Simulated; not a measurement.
Level of theory: DFT PBE, scalar-relativistic, plane waves, PAW. All cells share a 420 eV cutoff and Γ-centred k meshes spaced at most about 0.3 Å⁻¹ (about 0.25 or finer for metals, 2π included). No spin polarisation.

These are static total energies at zero pressure.

Two relaxed structures of SiSnTeSe3:

A.

```yaml
crystal:
  lattice:
    - [5.54642, 0.00000, 0.00000]
    - [0.00000, 5.54642, 0.00000]
    - [0.00000, 0.00000, 5.85545]
  atoms:
    - { symbol: Si, position: [0.00000, 0.00000, 0.00000] }
    - { symbol: Sn, position: [0.50000, 0.50000, 0.00000] }
    - { symbol: Te, position: [0.50000, 0.50000, 0.50000] }
    - { symbol: Se, position: [0.00000, 0.50000, 0.50000] }
    - { symbol: Se, position: [0.50000, 0.00000, 0.50000] }
    - { symbol: Se, position: [0.00000, 0.00000, 0.50000] }
```

B.

```yaml
crystal:
  lattice:
    - [7.15687, 0.00000, 0.00000]
    - [-3.57843, 6.19803, 0.00000]
    - [0.00000, 0.00000, 3.67328]
  atoms:
    - { symbol: Si, position: [0.00000, 0.00000, 0.63503] }
    - { symbol: Sn, position: [0.66667, 0.33333, 0.17469] }
    - { symbol: Te, position: [0.33333, 0.66667, 0.64078] }
    - { symbol: Se, position: [0.15340, 0.84661, 0.19506] }
    - { symbol: Se, position: [0.15340, 0.30679, 0.19506] }
    - { symbol: Se, position: [0.69321, 0.84661, 0.19506] }
```

Question: Which form is favoured at zero pressure, and by what margin per atom?

Answer: B is lower, by 0.39 eV/atom. A has space group P4/mmm (No. 123), 30.0 Å³/atom and no gap on its mesh; B has space group P3m1 (No. 156), 27.2 Å³/atom and no gap. The shortest distance is 2.77 Å (Te–Se and Se–Se) in A and 2.50 Å (Si–Se) in B. The denser one is the lower, and pressure would at first widen the difference. Even the lower one lies +0.18 eV/atom against the reference forms of the elements (uncorrected), so neither is stable at this level. In A, around Si lie 2 Se at 2.93 Å; Sn has 2 Te at 2.93 Å; around Te lie 4 Se at 2.77 Å and 2 Sn at 2.93 Å; Se on a site of symmetry mmm is surrounded by 2 Se at 2.77 Å and 2 Te at 2.77 Å; 1 more site not described. In B, Si is surrounded by 3 Se at 2.50 Å and 3 Se at 2.80 Å; Sn is surrounded by 6 Se at 3.58 Å and 2 Sn at 3.67 Å; Te is surrounded by 3 Se at 2.77 Å and 3 Se at 3.02 Å; around Se lie 1 Si at 2.50 Å, 1 Te at 2.77 Å, 1 Si at 2.80 Å, 1 Te at 3.02 Å, 2 Se at 3.29 Å and 2 Sn at 3.58 Å. Both come from invented guesses.

These runs have no spin–orbit coupling, which can matter for Te. The zero gap of P3m1 may come from the functional, which often closes small gaps. Cells relaxed within their symmetry can be saddle points.
